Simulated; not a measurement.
Stability of a relaxed cell of Ge₂Mo

Atoms and cell were relaxed at zero pressure (2.0 % in volume from the start). The relaxed cell:

```xyz
3
Lattice="0.0000 3.3194 0.0000 3.3194 0.0000 0.0000 1.6597 1.6597 -4.0950" Properties=species:S:1:pos:R:3 pbc="T T T"
Mo    0.0000    0.0000    0.0000
Ge    1.6597    1.6597   -1.3239
Ge    3.3194    3.3194   -2.7711
```

Space group I4/mmm (No. 139); conventional cell a = 3.319 Å, b = 3.319 Å, c = 8.190 Å, α = 90.00°, β = 90.00°, γ = 90.00°.

Method: r2SCAN, PAW datasets, plane waves to 500 eV, 8×8×8 Γ-centred mesh, methfessel-paxton occupations of width 0.018 eV. Spin: none; no U, no spin-orbit coupling.

**Question.** What is its formation energy?

**Answer.** -0.098 eV an atom at 0 K against the elements' lowest computed crystals and the free molecules of gases, with no empirical correction.

**Question.** Does it lie on the convex hull?

**Answer.** Among the phases that we computed and relaxed alike, the lowest mixture with other formulas is 56 % Ge + 44 % GeMo3 (shares of atoms). The cell lies 28 meV an atom below it, so this formula doesn't split. Another structure of the same formula lies 46 meV an atom lower, so this cell is a metastable form.

The start was: a known structure type with other elements put in, at an estimated volume. An invented cell need not be a known compound.

Caveats: differences under 20 meV an atom lie within the error of meshes and cutoff; no moments were allowed, so a magnetic state may lie lower; the relaxation keeps the start's symmetry, so a distorted cell may lie lower.

Timing: the run behind this (3 atoms in its input) took 37 s of wall time on 2 threads of Arm Neoverse V1, with a peak memory of 0.49 GiB. The command was `dft run input.yaml --threads 2 --pin off --max-ram 3584MiB --backend cpu --events-out ev --progress --plain --runs-dir out`. The host was shared with other jobs. The program was a development build.
